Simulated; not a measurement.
Structure: BeCdO2 as one 4-atom ordering (P-4m2) on the zincblende lattice, at its r2SCAN minimum. It is tetragonal, P-4m2 (No. 115); conventional cell a = 2.983 Å, c = 4.816 Å, 10.71 Å³ an atom. Be has 4 O at 1.71 Å; O has 2 Be at 1.71 Å and 2 Cd at 2.17 Å; Cd has 4 O at 2.17 Å.

```yaml
crystal:
  lattice:
    - [2.98255, 0.00000, 0.00000]
    - [0.00000, 2.98255, 0.00000]
    - [0.00000, 0.00000, 4.81644]
  atoms:
    - { symbol: Be, position: [0.00000, 0.00000, 0.00000] }
    - { symbol: O, position: [0.00000, 0.50000, 0.17303] }
    - { symbol: Cd, position: [0.50000, 0.50000, 0.50000] }
    - { symbol: O, position: [0.50000, 0.00000, 0.82697] }
```

The questions ask for values computed with an electronic-structure code on this geometry. No magnetic order and no zero-point or thermal motion; the cell was built from a prototype and may be hypothetical.

Task: What gap does PBE give, and where are the band edges?

Result: With PBE the gap is 1.00 eV and direct, at Γ.

Task: Estimate the gap with PBE+SOC on 8×8×6.

Result: PBE+SOC gives a direct gap of 1.00 eV at Γ. The gap differs by 0.00 eV from PBE's.

Task: Estimate the gap with r2SCAN on 8×8×6.

Result: The r2SCAN gap is direct at Γ: 1.41 eV. The gap differs by +0.41 eV from PBE's.

Task: How does the gap change from PBE to PBE0 (6×6×4)?

Result: The PBE0 gap is direct at Γ: 3.14 eV. The gap differs by +2.14 eV from PBE's.

Task: How strongly does the crystal screen a field with clamped ions (r2SCAN)?

Result: The electronic dielectric tensor ε∞ is 4.34 along x and y, 4.71 along z. Born charges, averaged over directions: Be +2.01, O -2.08, Cd +2.15 e.

Task: How do the levels compare, in gap and in cost?

Result: r2SCAN covers 29 % of the step from PBE to HSE06, while HSE06 needs about 7 times r2SCAN's cost (on a coarser mesh). For gaps to 0.1 eV, spin-orbit coupling (up to 0.01 eV here) can be left out. Among these functionals the gap stays direct.

Only the levels marked +SOC include spin-orbit coupling.

The meshes of the hybrids are coarse, so their gaps aren't converged to the digits shown.

Run times: 8 timed runs behind this (inputs of 4 atoms) took 5.3 s to 1.8 min of wall time each (median 35 s), on 2 threads of Arm Neoverse V1. For example: PBE band structure, 5.3 s; r2SCAN single point, 9.4 s; r2SCAN relaxation, 28 s; PBE relaxation, 43 s; HSE06 single point, 62 s; PBE0 single point, 63 s. Launch command: `dft run input.yaml --threads 2 --pin off --max-ram 2211MiB --backend cpu --events-out ev --progress --plain --runs-dir out`. The times give a sense of scale, and aren't a controlled comparison. The hosts were shared, and the program was a development build.
